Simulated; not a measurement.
# Pb8Se4S3: the cost of one run

Computed with an electronic-structure code (DFT PBEsol, scalar-relativistic, plane waves, PAW, unless a step's input says otherwise).

1 further run of the same task is left out (set aside as unsound or not needed).

### Step 1. Starting point

The structure is tetragonal, space group I4/mmm (No. 139). The conventional cell has a = 8.495 Å, b = 8.495 Å, c = 12.019 Å, α = 90.00°, β = 90.00°, γ = 90.00°. Around Pb (site symmetry -4m2) lie 4 Se at 3.00 Å and 2 S at 3.00 Å. Pb (site symmetry 4mm) has 4 Se at 3.00 Å and 1 S at 3.00 Å as nearest neighbours. Pb (site symmetry m2m) is surrounded by 3 S at 3.00 Å and 2 Se at 3.00 Å. Around Se (site symmetry 2/m) lie 6 Pb at 3.00 Å. Around S (site symmetry mmm) lie 6 Pb at 3.00 Å. Around S (site symmetry 4/mmm) lie 6 Pb at 3.00 Å.

As a file:

```cif
data_structure
_symmetry_space_group_name_H-M 'P 1'
_symmetry_Int_Tables_number 1
_cell_length_a 8.4953
_cell_length_b 8.4953
_cell_length_c 8.4970
_cell_angle_alpha 119.993
_cell_angle_beta 119.993
_cell_angle_gamma 90.000
_cell_volume 433.71
loop_
_atom_site_label
_atom_site_type_symbol
_atom_site_fract_x
_atom_site_fract_y
_atom_site_fract_z
_atom_site_occupancy
Pb1 Pb 0.50000 0.50000 0.00000 1
Pb2 Pb 0.00000 0.50000 0.00000 1
Pb3 Pb 0.50000 0.00000 0.00000 1
Pb4 Pb 0.00000 0.00000 0.00000 1
Pb5 Pb 0.50000 0.50000 0.50000 1
Pb6 Pb 0.00000 0.50000 0.50000 1
Pb7 Pb 0.50000 0.00000 0.50000 1
Pb8 Pb 0.00000 0.00000 0.50000 1
Se1 Se 0.25000 0.25000 0.00000 1
Se2 Se 0.75000 0.25000 0.00000 1
Se3 Se 0.25000 0.75000 0.00000 1
Se4 Se 0.75000 0.75000 0.00000 1
S1 S 0.25000 0.25000 0.50000 1
S2 S 0.75000 0.75000 0.50000 1
S3 S 0.25000 0.75000 0.50000 1
```

It goes back to an entry of the Materials Project, which need not be the stable form.

It is built from the cell relaxed beforehand with the same method (27.11 Å³/atom).

### Step 2. The vacancy and the jump

The supercell lacks one S atom, at fractional position (0.750, 0.250, 0.500), and holds 15 atoms. Atom 13 (S), 4.25 Å away, is to jump into the empty site. The cell is fixed.

### Step 3. Relaxing around the vacancy

input.yaml

```yaml
crystal:
  lattice:
    - [0.0, -8.4952791973, 0.0]
    - [8.4952791973, 0.0, 0.0]
    - [-4.2476395987, 4.2476395987, 6.0095566256]
  atoms:
    - { symbol: Pb, position: [0.5, 0.5, 0.0] }
    - { symbol: Pb, position: [1.0, 0.5, 0.0] }
    - { symbol: Pb, position: [0.5, 0.0, 0.0] }
    - { symbol: Pb, position: [1.0, 0.0, 0.0] }
    - { symbol: Pb, position: [0.5, 0.5, 0.5] }
    - { symbol: Pb, position: [1.0, 0.5, 0.5] }
    - { symbol: Pb, position: [0.5, 0.0, 0.5] }
    - { symbol: Pb, position: [1.0, 0.0, 0.5] }
    - { symbol: Se, position: [0.25, 0.25, 0.0] }
    - { symbol: Se, position: [0.75, 0.25, 0.0] }
    - { symbol: Se, position: [0.25, 0.75, 0.0] }
    - { symbol: Se, position: [0.75, 0.75, 0.0] }
    - { symbol: S, position: [0.25, 0.25, 0.5] }
    - { symbol: S, position: [0.75, 0.75, 0.5] }
    - { symbol: S, position: [0.25, 0.75, 0.5] }
basis:
  ecutwfc: 420
kpoints:
  mp_grid: { grid: [4, 4, 4] }
hamiltonian:
  xc: pbesol
scf:
  occupations: { method: gaussian, width: 0.1 }
output:
  forces: true
  stress: true
  eigenvalues: true
  write_density: true
  write_potential: true
  elf: true
  volumetric_format: npy
relax:
  adjacent_minimum: "off"
  f_tol: 0.02
  max_steps: 50
```

Command:

```bash
$ dft run input.yaml --threads 4 --pin off --max-ram 9216MiB --backend cpu --events-out ev --progress --plain --runs-dir out
```

**Question.** How long does this run take on 4 threads of Intel Xeon Platinum 8259CL at 2.50GHz (Skylake/Cascade Lake), shared host, and how much memory does it need?

About 35 s, with a peak of 1.7 GiB.
